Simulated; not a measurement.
## ZnOs2: rattling a relaxed structure

The calculation used DFT PBE, scalar-relativistic, plane waves, PAW. Cutoff 420 eV; k points 12×12×18 on the computed 3-atom cell (Γ-centred); Gaussian smearing, width 0.10 eV; no spin polarisation.

The cell below (3 atoms, P6/mmm (No. 191)) is relaxed within its symmetry. It is a trial structure, and others of ZnOs2 can lie lower.

```xyz
3
Lattice="4.3673 0.0000 0.0000 -2.1837 3.7822 0.0000 0.0000 0.0000 2.6946" Properties=species:S:1:pos:R:3 pbc="T T T"
Zn    0.0000    0.0000    0.0000
Os    0.0000    2.5215    1.3473
Os    2.1837    1.2607    1.3473
```

For the test a repeat of it with 6 atoms was strained at random by about 1.5 %, the atoms were moved at random (σ = 0.05 Å), and all was relaxed without symmetry on a coarse k mesh with 0.1 eV smearing.

For metals, differences of a few meV/atom aren't resolved. Spin–orbit coupling is left out.

Problem. Does it come back?

Solution. It returns to P6/mmm (No. 191), within 1 meV/atom of the start's energy. No instability shows in this cell, though one random start can't exclude a very soft mode.

Cost: 3 runs of about 3.2 core-minutes in all, on Intel Xeon 6975P-C (Granite Rapids) (shared hosts).